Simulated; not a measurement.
## Is this Si2GeO6 structure stable?

It was reached by relaxing an invented guess, and it needn't be the stable form of this composition.

Theory: DFT PBE, scalar-relativistic, plane waves, PAW. The final run on the 9-atom cell used 420 eV, a Γ-centred 6×6×4 mesh, 0.02 eV smearing and no spin polarisation.

```yaml
crystal:
  lattice:
    - [4.40243, -2.49928, 0.00000]
    - [4.40243, 2.49928, 0.00000]
    - [-0.06362, 0.00000, 5.57204]
  atoms:
    - { symbol: Si, position: [0.99836, 0.46655, 0.16298] }
    - { symbol: Si, position: [0.53345, 0.00164, 0.83702] }
    - { symbol: Ge, position: [0.47035, 0.52965, 0.50000] }
    - { symbol: O, position: [0.27747, 0.14874, 0.05002] }
    - { symbol: O, position: [0.60503, 0.25884, 0.73267] }
    - { symbol: O, position: [0.11874, 0.59581, 0.38276] }
    - { symbol: O, position: [0.40419, 0.88126, 0.61724] }
    - { symbol: O, position: [0.85126, 0.72253, 0.94998] }
    - { symbol: O, position: [0.74116, 0.39497, 0.26733] }
```

The zero of energy is the elements' standard structures at the same level (O₂ as a molecule); no fitted shifts are applied.

Problem. These tests were run: energy against the elements; phonons on a 2×2×1 q mesh. What do they show?

Solution.

```tsv
test	result
energy against the elements	−2.368 eV/atom
phonons on a 2×2×1 q mesh	no imaginary mode on the mesh, but the interpolation dips to 62i cm⁻¹ between its points
```

It fails none of these tests outright. Whether a mixture of other phases lies lower isn't tested here. Undecided within the accuracy: phonons on a 2×2×1 q mesh.

The run for the phonons used a 6×6×4 k mesh.

Wall time of the runs, where recorded: PBE single point (9 atoms), 10 s; PBE cell relaxation (2 runs, 9 atoms), 2 to 3.4 min each; PBE phonon run, 23 min. They ran on one thread of Intel Xeon 6975P-C (Granite Rapids). Launch command: `dft run input.yaml --threads 1 --pin off --max-ram 2560MiB --backend cpu --events-out ev --progress --plain --runs-dir out`. The times give a sense of scale, and aren't a controlled comparison. The hosts were shared, and the program was a development build.
